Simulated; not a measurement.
# (110) slab of diamond, 8.8 Å thick as cut, ended by F

Computed with an electronic-structure code, DFT, PBEsol, PAW, plane waves.

Command (of this form; memory limits and the device number are left out):

```sh
dft run in.yaml --threads 8 --pin off --runs-dir r --events-out ev --progress --plain --backend cuda
```

The input less its lattice and atoms:

```yaml
kpoints:
  mp_grid: { grid: [6, 4, 1] }
hamiltonian:
  xc: pbesol
scf:
  occupations: { method: fermi_dirac, width: 0.01 }
relax:
  f_tol: 0.03
  max_steps: 80
  escape_saddle: false
  adjacent_minimum: "off"
output:
  forces: true
  eigenvalues: true
  populations: true
```

Start:

```xyz
20
Lattice="1.7769 -1.7769 0.0000 0.0000 0.0000 3.5538 -17.1793 -17.1793 0.0000" Properties=species:S:1:pos:R:3 pbc="T T T"
C    -7.2896  -10.8024    0.0277
C    -3.7048   -7.2489    0.0080
C   -11.6962  -11.6971    0.8765
C    -6.3722   -9.8905    0.8671
C   -10.8335  -10.8349    3.5148
C    -5.4980   -9.0492    0.0184
C    -8.1260  -11.6553    0.8546
C    -6.3337   -6.3882    0.8677
C   -10.8279  -12.5937    1.7895
C    -7.2747   -9.0276    1.7775
C    -9.9399  -11.7192    2.6859
C    -6.3503   -8.1086    2.6924
C    -9.0071  -10.8495    1.7758
C    -5.5017   -7.2828    1.7811
C    -8.1456   -9.9270    2.6513
C    -4.5886   -6.3302    2.6791
F    -4.6900   -4.7180    0.7371
F   -10.6642  -14.1982    0.1476
F   -11.5827  -13.3705    2.5235
F    -3.8561   -5.6321    1.9046
```

Steps:

```json
{"step": "start", "energy less the first (eV)": "0.000", "largest force component (eV/Å)": "10.418"}
{"step": "1", "energy less the first (eV)": "-5.270", "largest force component (eV/Å)": "3.443"}
{"step": "2", "energy less the first (eV)": "-6.302", "largest force component (eV/Å)": "0.918"}
{"step": "3", "energy less the first (eV)": "-6.359", "largest force component (eV/Å)": "0.155"}
{"step": "4", "energy less the first (eV)": "-6.362", "largest force component (eV/Å)": "0.006"}
{"step": "5", "energy less the first (eV)": "-6.362", "largest force component (eV/Å)": "0.006"}
```

A structure on the way, about -6.30 eV from the start:

```
C F
1.0
     1.77690   -1.77690    0.00000
     0.00000    0.00000    3.55380
   -17.17931  -17.17931    0.00000
C F
16 4
Direct
  0.99975 0.00605 0.52571
  0.99958 0.99516 0.32045
  0.99910 0.26149 0.67789
  0.99955 0.25663 0.47399
  0.99927 0.00315 0.62878
  0.99924 0.00588 0.42208
  0.99992 0.25654 0.57754
  0.99876 0.25981 0.37008
  0.49935 0.49600 0.67942
  0.49935 0.50644 0.47428
  0.49924 0.76003 0.62986
  0.49958 0.75573 0.42277
  0.49842 0.50650 0.57793
  0.49949 0.50197 0.37123
  0.49896 0.75651 0.52613
  0.50006 0.76026 0.32234
  0.99845 0.11562 0.26705
  0.99969 0.08622 0.72657
  0.49890 0.62086 0.73249
  0.49901 0.58146 0.27400
```

End:

```xyz
20
Lattice="1.7769 -1.7769 0.0000 0.0000 0.0000 3.5538 -17.1793 -17.1793 0.0000" Properties=species:S:1:pos:R:3 pbc="T T T"
C    -7.2586  -10.8099    0.0007
C    -3.7459   -7.2971    3.5279
C    -9.8809  -13.4322    0.9132
C    -6.3699   -9.9213    0.8891
C    -9.0330  -12.5842    3.5413
C    -5.4819   -9.0332    3.5533
C    -8.1466  -11.6978    0.8897
C    -4.5947   -8.1460    0.9018
C   -10.7720  -12.5464    1.7509
C    -7.2589   -9.0333    1.7776
C    -9.9230  -11.6973    2.6788
C    -6.3708   -8.1453    2.6665
C    -9.0357  -10.8101    1.7765
C    -5.4843   -7.2587    1.7643
C    -8.1475   -9.9219    2.6661
C    -4.6363   -6.4106    2.6901
F    -2.8641   -6.4153    0.4713
F   -10.7578  -14.3091    0.4018
F   -11.6546  -13.4290    2.2460
F    -3.7586   -5.5329    2.1810
```

The calculation finished and met its thresholds.

Time: 5.3 s of wall time on one NVIDIA GB300 with 8 processor threads, on a host shared with other runs; peak host memory 1.8 GiB.

Q: How much energy did the relaxation gain, and which atom moved most?

A: 6.36 eV in 5 steps, from a start with small random displacements; atom 20 (F) moved 0.31 Å, the median atom 0.05 Å (drift of the whole cell removed).
